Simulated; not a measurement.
Computed with DFT PBE, scalar-relativistic, plane waves, PAW. All cells share a 420 eV cutoff and Γ-centred k meshes spaced at most about 0.3 Å⁻¹ (about 0.25 or finer for metals, 2π included). Spin is collinear in cells that carry moments; the others ran without spin or lost their moments.

Temperature and zero-point effects are left out.

**Question.** Which of these relaxed structures of Cr3As2 is the lowest in energy?
A.
(no moments)
```
CELL_PARAMETERS angstrom
4.05241 0.00000 0.00000
-2.02621 3.50949 0.00000
0.00000 0.00000 4.89937
ATOMIC_POSITIONS crystal
Cr 0.33333 0.66667 0.73879
Cr 0.00000 0.00000 0.00000
Cr 0.33333 0.66667 0.26121
As 0.00000 0.00000 0.50000
As 0.66667 0.33333 0.00000
```

B.
(opposed moments near 1.7 μB)
```
CELL_PARAMETERS angstrom
4.07881 0.00000 0.00000
-2.03940 3.53235 0.00000
0.00000 0.00000 4.97956
ATOMIC_POSITIONS crystal
Cr 0.66667 0.33333 0.30355
Cr 0.00000 0.00000 0.57090
Cr 0.00000 0.00000 0.03625
As 0.66667 0.33333 0.80356
As 0.33333 0.66667 0.30356
```

C.
(parallel moments up to 2.0 μB)
```
CELL_PARAMETERS angstrom
3.93532 0.00000 0.00000
-1.96766 3.40809 0.00000
0.00000 0.00000 5.78653
ATOMIC_POSITIONS crystal
Cr 0.66667 0.33333 0.34867
Cr 0.33333 0.66667 0.65133
Cr 0.00000 0.00000 0.00000
As 0.66667 0.33333 0.77377
As 0.33333 0.66667 0.22623
```

**Answer.** B. The next of these, A, lies 31 meV/atom higher. Forms: B P-6m2; A P-6m2; C anti-La2O3 (A sesquioxide) type, P-3m1. Counting As atoms around Cr (those within 1.25 times the shortest such distance or 1.15 times the sum of covalent radii; a slash parts the counts of unlike sites): B has Cr 5/6; A has Cr 5/6; C has Cr 4/6. All come from invented guesses.

The magnetic state reached may not be the lowest. Cells relaxed within their symmetry can be saddle points. Some structure types and database cells were kept out of the candidates from the start, so a known form may be missing.
